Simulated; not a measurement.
## Two states of MnAs

```
Mn As
1.0
     2.65975    2.65975    0.00000
    -2.65975    2.65975    0.00000
     0.00000    0.00000    5.31949
Mn As
2 2
Direct
  0.00000 0.00000 0.00000
  0.50000 0.50000 0.50000
  0.00000 0.00000 0.50000
  0.50000 0.50000 0.00000
```

Method: PBE; PAW, plane waves to 420 eV, 6×6×5 Γ-centred mesh, gaussian occupations (width 0.0268 eV), atoms fixed.

State A: Mn1 up, Mn2 down (collinear spin). State B: Mn1 up, Mn2 up (collinear spin).

Task: Which state is lower, and how do they differ?

Result: State B is lower by 23.1 meV an atom at zero smearing.

```json
{"state": "A", "free energy (meV/atom)": "23.1", "largest moment in a small sphere (μB)": "3.70", "net moment (μB/cell)": "0.00", "gap on mesh (eV)": "metal", "pressure (GPa)": "-6.3", "largest force (eV/Å)": "0.00"}
{"state": "B", "free energy (meV/atom)": "0.0", "largest moment in a small sphere (μB)": "3.81", "net moment (μB/cell)": "7.77", "gap on mesh (eV)": "metal", "pressure (GPa)": "-5.4", "largest force (eV/Å)": "0.00"}
```

Origin: a known structure type with other elements, at an estimated volume, so it need not be a known compound.

Timing: of two timed runs behind this (inputs of 4 atoms), the shorter took 31 s of wall time and the longer 39 s, on one thread (processor not recorded). The program was a development build.
